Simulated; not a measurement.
# BaF2 (MoSi2 type): a single-point run

Wanted: a converged single-point run for BaF2 (MoSi2 type), and a check of what comes out. The structure is shown as the input types it.

Computed with an electronic-structure code (DFT PBE, scalar-relativistic, plane waves, PAW, unless a step's input says otherwise).

1 further run of the same task is left out (it didn't finish). Runs told in other sessions of the task aren't counted.

## Step 1: The system as given

It takes space group I4/mmm (No. 139, tetragonal). Conventional cell: a = 3.659 Å, b = 3.659 Å, c = 7.770 Å, α = 90.00°, β = 90.00°, γ = 90.00°. Ba (site symmetry 4/mmm) is surrounded by 10 F at 2.65 to 2.87 Å. Around F (site symmetry 4mm) lie 5 F at 2.48 to 2.95 Å and 5 Ba at 2.65 to 2.87 Å.

As a file:

```cif
data_structure
_symmetry_space_group_name_H-M 'P 1'
_symmetry_Int_Tables_number 1
_cell_length_a 4.6679
_cell_length_b 4.6679
_cell_length_c 4.6679
_cell_angle_alpha 133.850
_cell_angle_beta 133.850
_cell_angle_gamma 67.322
_cell_volume 52.02
loop_
_atom_site_label
_atom_site_type_symbol
_atom_site_fract_x
_atom_site_fract_y
_atom_site_fract_z
_atom_site_occupancy
Ba1 Ba 0.00000 0.00000 0.00000 1
F1 F 0.34073 0.34073 0.00000 1
F2 F 0.65927 0.65927 0.00000 1
```

## Step 2: Input and run

Input file input.yaml:

```yaml
crystal:
  lattice:
    - [-1.8295023372, 1.8295023372, 3.885210921]
    - [1.8295023372, -1.8295023372, 3.885210921]
    - [1.8295023372, 1.8295023372, -3.885210921]
  atoms:
    - { symbol: Ba, position: [0.0, 0.0, 0.0] }
    - { symbol: F, position: [0.3407267193, 0.3407267193, 0.0] }
    - { symbol: F, position: [0.6592732807, 0.6592732807, 0.0] }
basis:
  ecutwfc: 420
  ecutrho_ratio: 4
kpoints:
  mp_grid: { grid: [14, 14, 14] }
hamiltonian:
  xc: pbe
scf:
  occupations: { method: gaussian, width: 0.05 }
  max_iter: 50
output:
  forces: true
  stress: true
magnetization:
  spin_polarized: true
  initial_magnetization: 7
```

Launch:

```
$ dft run input.yaml --threads 2 --pin off --max-ram 2662MiB --backend cpu --events-out ev --progress --plain --runs-dir out
```

Q: Will this input give a usable result? If not, why, and what should change?

The run converged and reported no error, with warnings (seeded moment not kept). Its log warns: «the starting moments were not kept: the SCF closed with an absolute magnetisation of 1.5e-6 μB, where they sum to 7 μB in size (3 sites) ...»

In the input, magnetization.spin_polarized is true; magnetization.initial_magnetization is 7. A typed moment is only a start; here the run ends at the energy of the run without it (within 1 meV an atom), so the result stands.

No remedy is needed.

Of two timed runs behind this (inputs of 3 atoms), the shorter took 22 s of wall time and the longer 29 s, on 2 threads of Arm Neoverse V2. Among them: PBE single point, 29 s. The hosts were shared, and the program was a development build.
